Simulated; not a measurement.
## Cs on Cu(111): change of the work function

Aim: the work function of Cu(111) at several coverages of Cs (hcp site), and the dipole that each adsorbate carries.

Method: plane-wave DFT, PBE, built-in PAW.

Most raw output is cut from this account.

## (1) Starting point

The cell holds 4 atoms: 4 Cu. Its edges and angles: a = 2.553 Å, b = 2.553 Å, c = 24.253 Å, α = 90.0°, β = 90.0°, γ = 60.0°. Vacuum lies along c.

## (2) The clean slab

The bare slab comes first, as the zero from which every change is counted. The two lowest layers are held at bulk places and the upper ones relax. The dipole correction removes the false field that a one-sided slab makes across the periodic vacuum, so each face gets a flat vacuum level of its own.

Contents of input.yaml:

```yaml
crystal:
  lattice:
    - [2.5526554801, 0.0, 0.0]
    - [1.27632774, 2.2106644929, 0.0]
    - [0.0, 0.0, 24.2527034153]
  atoms:
    - { symbol: Cu, position: [0.0, 0.0, 0.3710926508] }
    - { symbol: Cu, position: [0.3333333333, 0.3333333333, 0.4570308836] }
    - { symbol: Cu, position: [0.6666666667, 0.6666666667, 0.5429691164] }
    - { symbol: Cu, position: [0.0, 0.0, 0.6289073492] }
kpoints:
  mp_grid: { grid: [13, 13, 1] }
hamiltonian:
  xc: pbe
scf:
  occupations: { method: fermi_dirac, width: 0.1 }
  convergence: { dr2_threshold: 1.0e-08 }
efield:
  axis: 3
  dipole_correction: true
  ramp_position: 0.97
  ramp_width: 0.06
relax:
  f_tol: 0.02
  max_steps: 60
  constraints: [{ sites: [0, 1] }]
output:
  write_potential: true
  write_density: true
  volumetric_format: npy
```

On the command line:

```sh
$ dft run input.yaml --threads 4 --pin off --max-ram 12288MiB --backend cpu --events-out ev --progress --plain --runs-dir out
```

It took 12 s on 4 threads of Arm Neoverse V1, shared host; peak memory 0.47 GiB.

Relaxation path:

```tsv
step	energy less that of the first step (eV)	largest force component (eV/Å)
1	0.0000	0.0453
2	-0.0002	0.0271
3	-0.0002	0.0005
```

Forces are held to the 6 operations that the run works with; a distortion that breaks them can't arise in this run.

The atoms that moved most (Å):

```tsv
atom	dx	dy	dz	length
Cu3	0.000	0.000	0.011	0.011
Cu4	0.000	0.000	0.010	0.010
```

This step gave:

* energy at zero smearing: -26499.7518 eV
* work function, upper face: 4.820 eV
* dipole along the normal: -1.71e-5 e·Å

Running mean over 2.084 Å of the planar mean; the ramp of the sawtooth is left out. Electron's electrostatic potential energy less the Fermi level against z:

z (Å), electron's electrostatic potential energy less the Fermi level (eV) and a bar from the least value:
```
      3.0       4.82 ##############################
      3.5       4.82 ##############################
      4.0       4.82 ##############################
      4.5       4.82 ##############################
      5.0       4.82 ##############################
      5.5       4.81 ##############################
      6.0       4.77 ##############################
      6.5       4.63 ##############################
      7.0       4.15 #############################
      7.5       2.06 ########################
      8.0      -2.68 ##############
      8.5      -7.04 ####
      9.0      -8.46 #
      9.5      -8.67 
     10.0      -8.74 
     10.5      -8.80 
     11.0      -8.84 
     11.5      -8.81 
     12.0      -8.74 
     12.5      -8.76 
     13.0      -8.84 
     13.5      -8.83 
     14.0      -8.78 
     14.5      -8.72 
     15.0      -8.62 
     15.5      -8.11 ##
     16.0      -5.26 ########
     16.5      -0.24 ###################
     17.0       3.42 ###########################
     17.5       4.46 #############################
     18.0       4.72 ##############################
     18.5       4.79 ##############################
     19.0       4.81 ##############################
     19.5       4.82 ##############################
     20.0       4.82 ##############################
     20.5       4.82 ##############################
     21.0       4.82 ##############################
```

The relaxation took 3 steps and lowered the energy by 2.5e-4 eV; the largest force on the free atoms ends at 5.0e-4 eV/Å.

The work function of the upper face is 4.82 eV.

## (3) The covered slab, k-mesh 5×5×1, coverage 0.111 ML

System of this step: Cs/Cu(111). The cell holds 37 atoms: 36 Cu and 1 Cs. Cell: a = 7.658 Å, b = 7.658 Å, c = 27.925 Å, α = 90.0°, β = 90.0°, γ = 60.0°. Vacuum lies along c.

The clean slab as it ended is repeated in the plane and the adsorbate is set on one face; the cell's size fixes the coverage, and the k-mesh shrinks with it to keep the sampling density about even. Adsorbate and upper layers relax, since the dipole depends on the height.

Contents of input.yaml:

```yaml
crystal:
  lattice:
    - [7.6579664403, 1.0e-10, 0.0]
    - [3.8289832201, 6.6319934787, 0.0]
    - [0.0, 0.0, 27.9254784184]
  atoms:
    - { symbol: Cu, position: [0.0, 0.0, 0.3222863317] }
    - { symbol: Cu, position: [0.1111111111, 0.1111111111, 0.3969219186] }
    - { symbol: Cu, position: [0.2222222222, 0.2222222222, 0.4719478001] }
    - { symbol: Cu, position: [0.0, 0.0, 0.5465572177] }
    - { symbol: Cu, position: [0.0, 0.3333333333, 0.3222863317] }
    - { symbol: Cu, position: [0.1111111111, 0.4444444444, 0.3969219186] }
    - { symbol: Cu, position: [0.2222222222, 0.5555555556, 0.4719478001] }
    - { symbol: Cu, position: [0.0, 0.3333333333, 0.5465572177] }
    - { symbol: Cu, position: [0.0, 0.6666666667, 0.3222863317] }
    - { symbol: Cu, position: [0.1111111111, 0.7777777778, 0.3969219186] }
    - { symbol: Cu, position: [0.2222222222, 0.8888888889, 0.4719478001] }
    - { symbol: Cu, position: [0.0, 0.6666666667, 0.5465572177] }
    - { symbol: Cu, position: [0.3333333333, 0.0, 0.3222863317] }
    - { symbol: Cu, position: [0.4444444444, 0.1111111111, 0.3969219186] }
    - { symbol: Cu, position: [0.5555555556, 0.2222222222, 0.4719478001] }
    - { symbol: Cu, position: [0.3333333333, 0.0, 0.5465572177] }
    - { symbol: Cu, position: [0.3333333333, 0.3333333333, 0.3222863317] }
    - { symbol: Cu, position: [0.4444444444, 0.4444444444, 0.3969219186] }
    - { symbol: Cu, position: [0.5555555556, 0.5555555556, 0.4719478001] }
    - { symbol: Cu, position: [0.3333333333, 0.3333333333, 0.5465572177] }
    - { symbol: Cu, position: [0.3333333333, 0.6666666667, 0.3222863317] }
    - { symbol: Cu, position: [0.4444444444, 0.7777777778, 0.3969219186] }
    - { symbol: Cu, position: [0.5555555556, 0.8888888889, 0.4719478001] }
    - { symbol: Cu, position: [0.3333333333, 0.6666666667, 0.5465572177] }
    - { symbol: Cu, position: [0.6666666667, 0.0, 0.3222863317] }
    - { symbol: Cu, position: [0.7777777778, 0.1111111111, 0.3969219186] }
    - { symbol: Cu, position: [0.8888888889, 0.2222222222, 0.4719478001] }
    - { symbol: Cu, position: [0.6666666667, 0.0, 0.5465572177] }
    - { symbol: Cu, position: [0.6666666667, 0.3333333333, 0.3222863317] }
    - { symbol: Cu, position: [0.7777777778, 0.4444444444, 0.3969219186] }
    - { symbol: Cu, position: [0.8888888889, 0.5555555556, 0.4719478001] }
    - { symbol: Cu, position: [0.6666666667, 0.3333333333, 0.5465572177] }
    - { symbol: Cu, position: [0.6666666667, 0.6666666667, 0.3222863317] }
    - { symbol: Cu, position: [0.7777777778, 0.7777777778, 0.3969219186] }
    - { symbol: Cu, position: [0.8888888889, 0.8888888889, 0.4719478001] }
    - { symbol: Cu, position: [0.6666666667, 0.6666666667, 0.5465572177] }
    - { symbol: Cs, position: [0.2222222222, 0.2222222222, 0.6777136683] }
kpoints:
  mp_grid: { grid: [5, 5, 1] }
hamiltonian:
  xc: pbe
scf:
  occupations: { method: fermi_dirac, width: 0.1 }
  convergence: { dr2_threshold: 1.0e-08 }
efield:
  axis: 3
  dipole_correction: true
  ramp_position: 0.97
  ramp_width: 0.06
relax:
  f_tol: 0.02
  max_steps: 60
  constraints:
    - { sites: [0, 1, 4, 5, 8, 9, 12, 13, 16, 17, 20, 21, 24, 25, 28, 29, 32, 33] }
output:
  bader: true
  write_potential: true
  write_density: true
  volumetric_format: npy
```

The job ended after 26 min (4 threads; peak memory 8.6 GiB; 1.7 h of CPU time).

Relaxation path:

```tsv
step	energy less that of the first step (eV)	largest force component (eV/Å)
1	0.0000	0.6730
2	-0.0765	0.6357
3	-0.1980	0.4719
4	-0.2667	0.1873
5	-0.2803	0.0636
6	-0.2816	0.0059
```

The run keeps the 6 symmetry operations that it works with, so distortions that break them were not tested.

The atoms that moved most (Å):

```tsv
atom	dx	dy	dz	length
Cs37	0.000	0.000	-0.629	0.629
Cu36	0.002	0.001	0.037	0.037
Cu24	-0.002	0.001	0.037	0.037
Cu32	0.000	-0.003	0.037	0.037
Cu28	-0.003	0.002	0.034	0.034
Cu4	0.003	0.002	0.034	0.034
Cu12	0.000	-0.004	0.034	0.034
Cu20	0.007	0.004	-0.029	0.030
```

Final coordinates:

```
Cu Cs
1.0
     7.65797    0.00000    0.00000
     3.82898    6.63199    0.00000
     0.00000    0.00000   27.92548
Cu Cs
36 1
Cartesian
  0.0000 0.0000 9.0000
  1.2763 0.7369 11.0842
  2.5527 1.4738 13.1587
  0.0031 0.0018 15.2966
  1.2763 2.2107 9.0000
  2.5527 2.9476 11.0842
  3.8292 3.6912 13.1801
  1.2691 2.2148 15.2339
  2.5527 4.4213 9.0000
  3.8290 5.1582 11.0842
  5.0995 5.8916 13.1801
  2.5527 4.4178 15.2966
  2.5527 0.0000 9.0000
  3.8290 0.7369 11.0842
  5.1113 1.4705 13.1801
  2.5527 -0.0083 15.2339
  3.8290 2.2107 9.0000
  5.1053 2.9476 11.0842
  6.3816 3.6844 13.1983
  3.8362 2.2148 15.2339
  5.1053 4.4213 9.0000
  6.3816 5.1582 11.0842
  7.6638 5.8916 13.1801
  5.1029 4.4227 15.3002
  5.1053 0.0000 9.0000
  6.3816 0.7369 11.0842
  7.6520 1.4705 13.1801
  5.1023 0.0018 15.2966
  6.3816 2.2107 9.0000
  7.6580 2.9476 11.0842
  8.9341 3.6912 13.1801
  6.3816 2.2078 15.3002
  7.6580 4.4213 9.0000
  8.9343 5.1582 11.0842
  10.2106 5.8951 13.1954
  7.6604 4.4227 15.3002
  2.5527 1.4738 18.2961
```

Numbers from this step:

* energy at zero smearing: -244169.8597 eV
* work function, upper face: 1.478 eV
* work function, lower face: 4.833 eV
* dipole along the normal: 0.9415 e·Å
* step between the vacuum levels: -3.354 eV

Running mean over 2.084 Å of the planar mean; the ramp of the sawtooth is left out. Table of electron's electrostatic potential energy less the Fermi level by z:

```tsv
z (Å)	electron's electrostatic potential energy less the Fermi level (eV)
4	4.83
5	4.83
6	4.78
7	4.15
8	-2.70
9	-8.49
10	-8.76
11	-8.86
12	-8.74
13	-8.85
14	-8.71
15	-8.63
16	-5.67
17	1.55
18	0.661
19	0.307
20	1.12
21	1.43
22	1.47
23	1.48
24	1.48
```

The relaxation took 6 steps and lowered the energy by 0.28 eV; the largest force on the free atoms ends at 0.0059 eV/Å.

The covered face has 1.48 eV, -3.34 eV against the clean one; the bare back face has moved by +0.01 eV, a measure of how thin the slab is.

## (4) Adsorbate added, k-mesh 7×7×1, coverage 0.25 ML

System of this step: Cs/Cu(111). The cell holds 17 atoms: 16 Cu and 1 Cs. Cell: a = 5.105 Å, b = 5.105 Å, c = 27.925 Å, α = 90.0°, β = 90.0°, γ = 60.0°. Vacuum lies along c.

Another coverage, to see how the dipoles act on each other as their distance changes.

Contents of input.yaml:

```yaml
crystal:
  lattice:
    - [5.1053109602, 1.0e-10, 0.0]
    - [2.5526554801, 4.4213289858, 0.0]
    - [0.0, 0.0, 27.9254784184]
  atoms:
    - { symbol: Cu, position: [0.0, 0.0, 0.3222863317] }
    - { symbol: Cu, position: [0.1666666667, 0.1666666667, 0.3969219186] }
    - { symbol: Cu, position: [0.3333333333, 0.3333333333, 0.4719478001] }
    - { symbol: Cu, position: [0.0, 0.0, 0.5465572177] }
    - { symbol: Cu, position: [0.0, 0.5, 0.3222863317] }
    - { symbol: Cu, position: [0.1666666667, 0.6666666667, 0.3969219186] }
    - { symbol: Cu, position: [0.3333333333, 0.8333333333, 0.4719478001] }
    - { symbol: Cu, position: [0.0, 0.5, 0.5465572177] }
    - { symbol: Cu, position: [0.5, 0.0, 0.3222863317] }
    - { symbol: Cu, position: [0.6666666667, 0.1666666667, 0.3969219186] }
    - { symbol: Cu, position: [0.8333333333, 0.3333333333, 0.4719478001] }
    - { symbol: Cu, position: [0.5, 0.0, 0.5465572177] }
    - { symbol: Cu, position: [0.5, 0.5, 0.3222863317] }
    - { symbol: Cu, position: [0.6666666667, 0.6666666667, 0.3969219186] }
    - { symbol: Cu, position: [0.8333333333, 0.8333333333, 0.4719478001] }
    - { symbol: Cu, position: [0.5, 0.5, 0.5465572177] }
    - { symbol: Cs, position: [0.3333333333, 0.3333333333, 0.6777136683] }
kpoints:
  mp_grid: { grid: [7, 7, 1] }
hamiltonian:
  xc: pbe
scf:
  occupations: { method: fermi_dirac, width: 0.1 }
  convergence: { dr2_threshold: 1.0e-08 }
efield:
  axis: 3
  dipole_correction: true
  ramp_position: 0.97
  ramp_width: 0.06
relax:
  f_tol: 0.02
  max_steps: 60
  constraints: [{ sites: [0, 1, 4, 5, 8, 9, 12, 13] }]
output:
  bader: true
  dos: { projected: true, e_range: [-8, 4] }
  write_potential: true
  write_density: true
  volumetric_format: npy
  elf: true
```

Run time: 5.4 min. Hardware: 4 threads; peak memory 2.9 GiB.

The steps of the relaxation:

```tsv
step	energy less that of the first step (eV)	largest force component (eV/Å)
1	0.0000	0.4430
2	-0.0343	0.4250
3	-0.1166	0.3170
4	-0.1635	0.1310
5	-0.1716	0.0555
6	-0.1726	0.0116
```

Forces are held to the 6 operations that the run works with; a distortion that breaks them can't arise in this run.

The atoms that moved most (Å):

```tsv
atom	dx	dy	dz	length
Cs17	0.000	0.000	-0.595	0.595
Cu4	0.000	0.000	0.052	0.052
Cu12	0.000	-0.008	-0.015	0.017
Cu8	-0.007	0.004	-0.015	0.017
Cu16	0.007	0.004	-0.015	0.017
Cu3	0.000	0.000	-0.015	0.015
Cu7	-0.004	0.002	-0.012	0.013
Cu11	0.000	-0.005	-0.012	0.013
```

Numbers from this step:

```yaml
energy_at_zero_smearing: -111670.7795 eV
work_function_upper_face: 1.938 eV
work_function_lower_face: 4.814 eV
dipole_along_the_normal: 0.3587 e·Å
step_between_the_vacuum_levels: -2.875 eV
```

Running mean over 2.084 Å of the planar mean; the ramp of the sawtooth is left out. Table of electron's electrostatic potential energy less the Fermi level by z:

z (Å), electron's electrostatic potential energy less the Fermi level (eV) and a bar from the least value:
```
        4       4.81 ##############################
        5       4.81 ##############################
        6       4.76 ##############################
        7       4.13 ############################
        8      -2.72 #############
        9      -8.52 #
       10      -8.76 
       11      -8.82 
       12      -8.81 
       13      -8.81 
       14      -8.67 
       15      -8.66 
       16      -5.80 #######
       17       0.08 ####################
       18      -2.59 ##############
       19      -2.48 ##############
       20       0.23 ####################
       21       1.50 #######################
       22       1.81 #######################
       23       1.90 ########################
       24       1.93 ########################
```

The density of states has structure finer than the step of the table below, so its rows give means over 0.25 eV, whole bins alone (the curve runs from -8 to 1.98 eV). Peaks (eV: height): -3.160: 76.5, -2.860: 121, -2.740: 91.6, -2.350: 87.6, -2.080: 113, -1.950: 85.9, -1.590: 109.

The density of states by energy, zero at the Fermi level; means over each step:

energy (eV), density of states (states/eV a cell) and a bar:
```
    -7.75          1 
    -7.50          2 
    -7.25          2 
    -7.00          2 
    -6.75          3 #
    -6.50          1 
    -6.25          2 
    -6.00          5 ##
    -5.75          4 #
    -5.50          2 #
    -5.25          7 ##
    -5.00          8 ###
    -4.75         15 ######
    -4.50         16 ######
    -4.25         28 ###########
    -4.00         30 ############
    -3.75         32 ############
    -3.50         33 #############
    -3.25         41 ################
    -3.00         58 #######################
    -2.75         77 ##############################
    -2.50         42 ################
    -2.25         53 #####################
    -2.00         75 #############################
    -1.75         65 #########################
    -1.50         60 #######################
    -1.25          8 ###
    -1.00          6 ##
    -0.75          5 ##
    -0.50          8 ###
    -0.25          7 ##
     0.00          5 #
     0.25          3 #
     0.50         13 #####
     0.75          5 ##
     1.00          4 #
     1.25          9 ###
     1.50         11 ####
     1.75          7 ##
```

Projected DOS per atom over height of the atomic layer and energy from the Fermi level. Layers: Cu4 Cu4 Cu4 Cu4 Cs from below.

Values in states/eV, 22 rows by 5 columns, each cell a mean:
```
0.17 0.14 0.12 0.15 0.14
0.17 0.25 0.24 0.14 0.38
0.11 0.12 0.11 0.11 0.68
0.39 0.28 0.28 0.38 0.81
0.19 0.23 0.24 0.19 0.61
0.43 0.33 0.34 0.41 0.36
0.31 0.29 0.30 0.30 0.15
2.76 2.52 2.24 1.83 0.15
5.07 3.75 4.01 4.81 0.12
3.46 2.61 2.74 3.52 0.14
4.90 3.61 3.49 4.99 0.06
2.16 2.83 2.95 2.82 0.03
1.74 2.11 2.04 1.98 0.01
1.19 2.41 2.38 1.32 0.01
0.61 1.33 1.33 0.66 0.02
0.40 0.63 0.63 0.42 0.03
0.18 0.22 0.22 0.19 0.02
0.22 0.28 0.29 0.23 0.03
0.06 0.11 0.11 0.07 0.01
0.12 0.18 0.18 0.12 0.02
0.10 0.17 0.16 0.10 0.02
0.04 0.11 0.11 0.04 0.01
```
Columns: height of the atomic layer (Å) from 9 to 18.3 (not evenly spaced); rows upwards: energy from the Fermi level (eV) from -7.96 to 1.95.

Electrostatic potential energy in the ca plane at fractional y = 0.332, with atoms of Cu and Cs within 0.2 Å of it. With pseudopotentials it is smooth inside the atoms' cores, unlike the true potential.

Ten even steps from '0' (-35 eV) to '9' (7 eV), each cell a mean:
```
88999888986102799889999999999999999999999999
99999999982000489999999999999999999999999999
99999999982000489999999999999999999999999999
88999888986102699889999999999999999999999999
56898656898767898667999999999999999999999999
34788534799989997446999988778999999999999999
55798656899778998557999875446899999999999999
88999888986102799889999742323689999999999999
99999999982000489999998633332589999999999999
99999999982000489999998633332589999999999999
88999888985102699889999743333689999999999999
56898656898767998667999864346899999999999999
34788534799989997446999987778899999999999999
55798656899778998557999999999999999999999999
```
Columns run along c (16.0 Å, from fractional 0.32 to 0.89 of the cell; values clipped at the 3rd and 97th percentile), rows up along a (5.1 Å). Atoms in or near the plane, at fractional coordinates: Cu at (0.47, 0.33), Cu at (0.47, 0.83), Cs at (0.66, 0.33).

ELF in the ca plane at fractional y = 0.332, with atoms of Cu and Cs within 0.2 Å of it. It is the smooth field of the valence electrons, not physical close to the nuclei.

Ten even steps from '0' (0.01) to '9' (0.88), each cell a mean:
```
22222112221232122222222100000000011211000000
22222223322684223323332100000000122211000000
32222223322684223333332100000000122211000000
22222222221332122222222100000000012211000000
11122121222121221111221002332100001111000000
22121122122222221221221137886410000111000000
21122121122111221121210389999741000111000000
22222112221232122222211698789962000011000000
22222223322684223333312894029973100011000000
32222223322684223333312894028973100011000000
22222222221332122222211698679963000011000000
11122121222121221111211389999841000111000000
22121122122222221221221147887520000111000000
21122121122111221121221012443100001111000000
```
Columns run along c (16.0 Å, from fractional 0.32 to 0.89 of the cell), rows up along a (5.1 Å). Atoms in or near the plane, at fractional coordinates: Cu at (0.47, 0.33), Cu at (0.47, 0.83), Cs at (0.66, 0.33).

Valence density in the ca plane at fractional y = 0.332, with atoms of Cu and Cs within 0.2 Å of it. It is the smooth field of the valence electrons, not physical close to the nuclei.

Values in e/Å³, 8 rows by 16 columns, each cell a mean:
```
 0  0  0  1 12  1  0  0  0  0  0  0  0  0  0  0
 0  0  0  1 23  1  0  0  0  0  0  0  0  0  0  0
 1  0  1  0  1  0  1  0  0  0  0  0  0  0  0  0
 1  0  1  0  0  0  1  0  0  1  0  0  0  0  0  0
 0  0  0  1 12  1  0  0  0  1  1  0  0  0  0  0
 0  0  0  1 23  1  0  0  0  1  1  0  0  0  0  0
 1  0  1  0  1  0  1  0  0  1  0  0  0  0  0  0
 1  0  1  0  0  0  1  0  0  0  0  0  0  0  0  0
```
Columns run along c (16.0 Å, from fractional 0.32 to 0.89 of the cell), rows up along a (5.1 Å). Atoms in or near the plane, at fractional coordinates: Cu at (0.47, 0.33), Cu at (0.47, 0.83), Cs at (0.66, 0.33).

The relaxation took 6 steps and lowered the energy by 0.17 eV; the largest force on the free atoms ends at 0.012 eV/Å.

By hand: a sheet of dipoles makes a step −p/(ε₀A) in the electron's potential. With e/ε₀ = 180.95 V·Å, p = 0.3587 e·Å and A = 22.57 Å², that is −180.95 × (0.3587) / 22.57 = -2.875 eV, and the two vacuum levels of the run differ by -2.875 eV.

The covered face has 1.94 eV, -2.88 eV against the clean one; the bare back face has moved by -0.01 eV, a measure of how thin the slab is.

## (5) Work function against coverage

This step: plane-wave DFT, PBE, built-in PAW; work function against coverage.

The runs are now put side by side.

This step gave:

| Property | Result |
| --- | --- |
| work function of the clean face | 4.820 eV |
| largest change of the work function | -3.342 eV |

Work function of the covered face against coverage:

```tsv
coverage (adsorbates/nm²)	work function of the covered face (eV)
0.00	4.82
1.97	1.48
4.43	1.94
```

The dipole per adsorbate comes from the change of the cell's dipole. Coverage, by row:

```tsv
coverage (1/nm²)	coverage (ML)	work function (eV)	change (eV)	dipole per adsorbate, positive end outwards (debye)	mean height of the added atoms over the highest substrate atom (Å)
1.969	0.1111	1.478	-3.342	4.523	2.996
4.43	0.25	1.938	-2.882	1.723	3.015
```

(Continued in part 2 of 2.)

[Logs are printed without paths, hosts, clocks, repeated set-up lines and the standing remarks that a program may print on its own settings, such as how far it seeks lower states.]

[Hosts, paths, dates, database ids (printed as entryN), source tags and the programs' standing remarks are cut or masked in the printed files.]

[Maps of the electrostatic potential energy from the program leave out the sawtooth potential of an applied field or a dipole correction, so their vacuum need not be flat; planar profiles and work functions include it.]

[The density of states shown here was stored with 400 of the rows of the run's finer table, so its peaks can read low, often by over a quarter, or be missed, and its means over a window can be off by a tenth or more.]
